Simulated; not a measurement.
Input

```yaml
crystal:
  lattice:
    - [2.9799622723, 0.0, 0.0]
    - [-1.4899811362, 2.5807230301, 0.0]
    - [0.0, 0.0, 10.4847779885]
  atoms:
    - { symbol: Ta, position: [1.0, 1.0, 1.0] }
    - { symbol: Ta, position: [0.0, 0.0, 0.5] }
    - { symbol: Ta, position: [0.3333333333, 0.6666666667, 0.25] }
    - { symbol: Ta, position: [0.6666666667, 0.3333333333, 0.75] }
hamiltonian:
  xc: blyp
  pseudopotentials:
    kind: paw
    paw:
      Ta: "pseudopotentials/Ta.paw"
basis:
  ecutwfc: 420
  fft_grid_basis: typed
kpoints:
  mp_grid: { grid: [14, 14, 4], shift: [0, 0, 0] }
magnetization:
  spin_polarized: false
scf:
  occupations: { method: fermi_dirac, width: 0.1 }
  lower_state_search: "off"
output:
  stress: true
```

Terminal output

```
Engine: dft, aarch64-unknown-linux-gnu
Pseudopotentials: kind: paw
Pseudopotential: Ta, paw, valence charge 13, recommended cutoff 420 eV (normal) 
Functional definition: BLYP
  parameter beta = 0.0042
  parameter a = 0.04918
  parameter b = 0.132
  parameter c = 0.2533
  parameter d = 0.349
  exchange = b88_x(beta = beta)
  correlation = lyp_c(a = a, b = b, c = c, d = d)
Crystal: 4 atoms, lattice volume = 80.633 Å³
Basis set: ecut = 420 eV, 1535 PW (Γ), exchange–correlation on 40×40×144 points (8 copies of the dense FFT grid, shifted against one another)
Bands: 32, of which v1, the nominal top of the filled ones, is band 26 counted from 1 (25 counted from 0)
Symmetry: 24 space group operations
Space group: P63/mmc (ITA 194), of the structure as read, at distance tolerance 4.3e-5 Å
k-points: 72 of 784
Non-local potential: Ta, projectors of the file, l = 0: 3, l = 1: 2, l = 2: 2, l = 3: 1
PAW form: soft (Blöchl's): semilocal exchange-correlation on the pseudo side does not see the compensation charge
PAW frozen core: Ta, regenerated for the run's functional, and the local potential with it (the file was generated under x = pbe(κ = 0.804, μ = 0.2195149727645171), c = pbe(β = 0.06672455060314922))
PAW one-centre angular grid: Ta, 590 points (default); XC on 64 Gauss nodes
Initial density: superposition of atomic densities (neutral atoms: chi_scale 0, normalization atom), corrected by the library's trained network
Initial wavefunctions: pseudopotential atomic-orbital guess
Functional: x = b88, c = lyp
SCF iter   1: F=—  HF=-39823.515533 eV  |F-HF|=—  |Δ(HF+E_count)|=         —  Δρ=9.57e-3  dr2=1.36e-1  ethr=1.77e-3  ⟨swp⟩=4.1  Hψ=8957  notcnv=0
SCF iter   2: F=—  HF=-39823.501489 eV  |F-HF|=—  |Δ(HF+E_count)|=   1.40e-2  Δρ=5.73e-3  dr2=3.94e-2  ethr=2.62e-4  ⟨swp⟩=1.0  Hψ=2880  notcnv=0
SCF iter   3: F=—  HF=-39823.495754 eV  |F-HF|=—  |Δ(HF+E_count)|=   5.73e-3  Δρ=1.15e-3  dr2=1.27e-3  ethr=7.58e-5  ⟨swp⟩=2.1  Hψ=2903  notcnv=0
SCF iter   4: F=—  HF=-39823.495588 eV  |F-HF|=—  |Δ(HF+E_count)|=   1.66e-4  Δρ=1.99e-4  dr2=2.02e-5  ethr=2.45e-6  ⟨swp⟩=2.0  Hψ=2947  notcnv=0
SCF iter   5: F=—  HF=-39823.495601 eV  |F-HF|=—  |Δ(HF+E_count)|=   1.34e-5  Δρ=4.96e-5  dr2=1.84e-6  ethr=3.88e-8  ⟨swp⟩=2.0  Hψ=3084  notcnv=0
SCF iter   6: F=-39823.495603 eV  HF=-39823.495603 eV  |F-HF|=8.84e-9  |Δ(HF+E_count)|=   1.19e-6  Δρ=7.02e-6  dr2=2.82e-8  ethr=1.92e-10  ⟨swp⟩=3.0  Hψ=9207  notcnv=0
SCF 1 converged in 6 iterations: F = -39823.495603 eV  dr2 = 2.82e-8
SCF converged after 6 iterations
Free energy (F): -39823.495603 eV
Harris-Foulkes:  -39823.495603 eV  (|F-HF|=8.84e-9)
Internal energy: -39823.315237 eV  (E = F + TS)
E sigma→0 (E₀):  -39823.405420 eV
Entropy (-TS):   -0.180366 eV (-45.092 meV/atom)
Fermi energy:    17.231855 eV
--- Per-component energies (eV) ---
  E_band       = -509.956522
  E_kinetic    = 1453.386139
  E_local      = -2465.919455  (includes V_loc(G=0)·N_el)
  E_nonlocal   = 54.892447
  E_hartree    = 843.764735
  E_xc         = -855.307495
  E_vxc        = -793.212915  (∫ρ·V_xc dr)
  E_paw        = -33694.191509  (= ΣΔE_a)
  E_vpaw       = -446.638602  (= ΣTr[D̂ρ^β])
  E_aug_tail   = 0.000642  (compensation charges beyond the density's cutoff)
  E_ewald      = -5160.879506
  E_core_change = 0.938765  (= ΣΔE_core)
  E_smearing   = -0.180366  (= −TS)
  E_closure    = 0.000000  (closes the sum)
  Σ components = -39823.495603   (vs F -39823.495603, Δ=0.00e0)
--- Stress (GPa, compression-positive) ---
       -6.347135      -0.000000       0.000000
        0.000000      -6.347135       0.000000
        0.000000       0.000000      -6.253214
  P = ⅓ Tr σ = -6.3158 GPa (-63.158 kbar)
```

Command:

```sh
dft run input.yaml --threads 2 --pin off --max-ram 5120MiB --backend cpu --events-out ev --progress --plain --runs-dir out
```

On 2 threads of Arm Neoverse V2 (shared host) this took about 3.5 s of wall time and 6.4 s of CPU time.
